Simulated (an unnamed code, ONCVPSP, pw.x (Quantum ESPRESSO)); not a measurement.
# H: does the ONCV potential hold in the solid?

hydrogen (H), optimised norm-conserving Vanderbilt (ONCV), made with ONCVPSP 4.0.1 (PBE, scalar-relativistic). Core none, reference 1s1. Waves: 1s: rc 1.05 bohr, ncon 4, nbas 7, qcut 6.8 1/bohr, 2 projectors, debl 3 Ha; p scattering state at 0.26 Ha: rc 0.95 bohr, ncon 3, nbas 6, qcut 7.7 1/bohr, 2 projectors, debl 0.8 Ha. Local part: polynomial inside 0.90 bohr (lpopt 5, dvloc0 0 Ha). Core correction: none.

Atomic tests: cutoffs needed: 17 Ha and 26 Ha (the cutoffs (Ha) at which the residual kinetic energy of the hardest occupied pseudo-wave falls to 1 and 0.1 mHa per electron); ghost test: no bound ghost flagged; no localised positive-energy state flagged.

Crystal test: bcc H in pw.x 7.5, no spin, 18³ k-points, Fermi–Dirac smearing 0.01 Ry, cutoffs 65/260 Ry. The lattice is a test structure that the element need not adopt, and mesh and smearing are coarse.

pw.x input:

```
&control
  calculation='scf', prefix='x', pseudo_dir='./', outdir='./tmp', tstress=.true., disk_io='low'
/
&system
  ibrav=0, nat=1, ntyp=1, ecutwfc=65, ecutrho=260, nbnd=7,
  occupations='smearing', smearing='fd', degauss=0.01
/
&electrons
  conv_thr=1e-09, mixing_beta=0.4, electron_maxstep=70
/
ATOMIC_SPECIES
H 1.0 H.UPF
CELL_PARAMETERS angstrom
  -0.91187954 0.91187954 0.91187954
  0.91187954 -0.91187954 0.91187954
  0.91187954 0.91187954 -0.91187954
ATOMIC_POSITIONS crystal
H 0.0000 0.0000 0.0000
K_POINTS automatic
18 18 18 0 0 0
```

```bash
pw.x < H.scf.in > H.scf.out
```

Q: How does the run end?

A: It converges; the pressure is -2.36 GPa against -2.27 GPa from all-electron LAPW.  The log shows:

```
Message from routine setup:
     using ibrav=0 with symmetry is DISCOURAGED, use correct ibrav instead
     lattice parameter (alat)  =       2.9847  a.u.
     unit-cell volume          =      20.4677 (a.u.)^3
     number of electrons       =         1.00
     number of Kohn-Sham states=            7
     kinetic-energy cutoff     =      65.0000  Ry
     charge density cutoff     =     260.0000  Ry
     scf convergence threshold =      1.0E-09
     Exchange-correlation= PBE
     number of k points=   195  Fermi-Dirac smearing, width (Ry)=  0.0100
     iteration #  1     ecut=    65.00 Ry     beta= 0.40
     total energy              =      -1.07459935 Ry
     estimated scf accuracy    <       0.00000126 Ry
     iteration #  2     ecut=    65.00 Ry     beta= 0.40
     total energy              =      -1.07460230 Ry
     estimated scf accuracy    <       0.00000048 Ry
     iteration #  3     ecut=    65.00 Ry     beta= 0.40
     the Fermi energy is     3.5855 ev
!    total energy              =      -1.07460235 Ry
     estimated scf accuracy    <          5.0E-11 Ry
     smearing contrib. (-TS)   =      -0.00045146 Ry
     The total energy is F=E-TS. E is the sum of the following terms:
     one-electron contribution =       0.62603612 Ry
     hartree contribution      =       0.01810128 Ry
     xc contribution           =      -0.66233773 Ry
     ewald contribution        =      -1.05595055 Ry
     convergence has been achieved in   3 iterations
          total   stress  (Ry/bohr**3)                   (kbar)     P=      -23.64
```

Timing: one of the runs behind this, made with ONCVPSP, needed 1.7 s on one thread of Intel Xeon at 2.6 GHz. The command was `oncvpsp.x < H.dat > H.out`. The machine was shared, so the time is rough.
